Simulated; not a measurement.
Sn3Se2S: competing structures

Method: DFT PBE, scalar-relativistic, plane waves, PAW. Settings: cutoff 420 eV, Γ-centred meshes spaced at most about 0.3 Å⁻¹ (2π included), Gaussian smearing. No spin polarisation.

The zero of energy is the elements' standard structures at the same level; no fitted shifts are applied. The references include grey tin.

These are static total energies at zero pressure. Only the structures computed here compete, so a lower one can exist. No dispersion correction is applied, so the spacing and binding between layers, chains or molecules are poorly described (Cmcm at 26.9 Å³/atom), and this can change margins and order among such cells. Kohn–Sham gaps at this level usually fall short of measured ones. The reference forms of S and Se are held partly by dispersion forces, which this level lacks.

Invented guesses were relaxed alike, and ends that match in structure were merged. ΔE counts from the first row. Coordination counts S or Se atoms around Sn (for each partner element, those within 1.25 times its shortest distance or 1.15 times the sum of covalent radii, where it is the nearest in units of that sum or under 1.3). The ends were matched against large subsets of the Crystallography Open Database and the Materials Project, so a missing match doesn't prove that a structure is unreported.

```tsv
#	reached from	type and space group	atoms	Å³/atom	coordination	ΔE (meV/atom)	gap on mesh (eV)	in databases
1	S/Se ordered on a cell of SnS	Cmcm (No. 63)	12	26.9	Sn 5	0	0.26	no match
2	S/Se ordered on a cell of SnSe	Cmcm (No. 63)	12	26.9	Sn 5	1	0.46	no match
3	Se and S ordered on rock salt sites	P-3m1 (No. 164)	6	26.9	Sn 6	5	0.41	no match
4	Se and S ordered on rock salt sites	I4/mmm (No. 139)	6	26.9	Sn 6	10	0.14	no match
```

The first two are tied within the noise. The first: Space group Cmcm (No. 63), orthorhombic, a = 4.233 Å, b = 11.983 Å, c = 12.728 Å. Around Sn on a site of symmetry m lie 1 Se at 2.74 Å, 2 S at 2.95 Å and 2 Se at 3.04 Å; Sn on a site of symmetry m2m is surrounded by 1 S at 2.60 Å and 4 Se at 3.03 Å; Se has 1 Sn at 2.74 Å and 4 Sn at 3.03–3.04 Å; S has 1 Sn at 2.60 Å and 4 Sn at 2.95 Å. Its energy over the elements is −0.427 eV/atom. A negative formation energy is needed for stability but isn't enough: competing phases decide. An observed structure of this formula, if there is one, may be missing.

```cif
data_structure
_symmetry_space_group_name_H-M 'P 1'
_symmetry_Int_Tables_number 1
_cell_length_a 6.3544
_cell_length_b 6.3544
_cell_length_c 12.7281
_cell_angle_alpha 90.000
_cell_angle_beta 90.000
_cell_angle_gamma 141.093
_cell_volume 322.79
loop_
_atom_site_label
_atom_site_type_symbol
_atom_site_fract_x
_atom_site_fract_y
_atom_site_fract_z
_atom_site_occupancy
Sn1 Sn 0.36787 0.63213 0.40897 1
Sn2 Sn 0.37572 0.62428 0.75000 1
Sn3 Sn 0.36787 0.63213 0.09103 1
Sn4 Sn 0.63213 0.36787 0.59103 1
Sn5 Sn 0.63213 0.36787 0.90897 1
Sn6 Sn 0.62428 0.37572 0.25000 1
Se1 Se 0.13956 0.86044 0.41943 1
Se2 Se 0.13956 0.86044 0.08057 1
Se3 Se 0.86044 0.13956 0.58057 1
Se4 Se 0.86044 0.13956 0.91943 1
S1 S 0.15878 0.84122 0.75000 1
S2 S 0.84122 0.15878 0.25000 1
```

The second: Space group Cmcm (No. 63), orthorhombic, a = 12.708 Å, b = 11.977 Å, c = 4.239 Å. Around Sn on a site of symmetry m lie 1 Se at 2.73 Å, 2 S at 2.96 Å and 2 Se at 3.03 Å; Sn on a site of symmetry m2m is surrounded by 1 S at 2.60 Å and 4 Se at 3.03 Å; Se has 1 Sn at 2.73 Å and 4 Sn at 3.03 Å; S has 1 Sn at 2.60 Å and 4 Sn at 2.96 Å. Counting S or Se atoms around Sn, the first and the second both have Sn 5. Cells relaxed within their symmetry can be saddle points.

Space group Cmcm (No. 63). a = 12.708 Å, b = 11.977 Å, c = 4.239 Å, α = 90.00°, β = 90.00°, γ = 90.00°
```tsv
atom	site	symmetry	x	y	z
Sn	8g	..m	0.6604	0.8702	0.2500
Sn	4c	m2m	0.5000	0.3727	0.2500
Se	8g	..m	0.1696	0.1422	0.2500
S	4c	m2m	0.5000	0.1554	0.2500
```
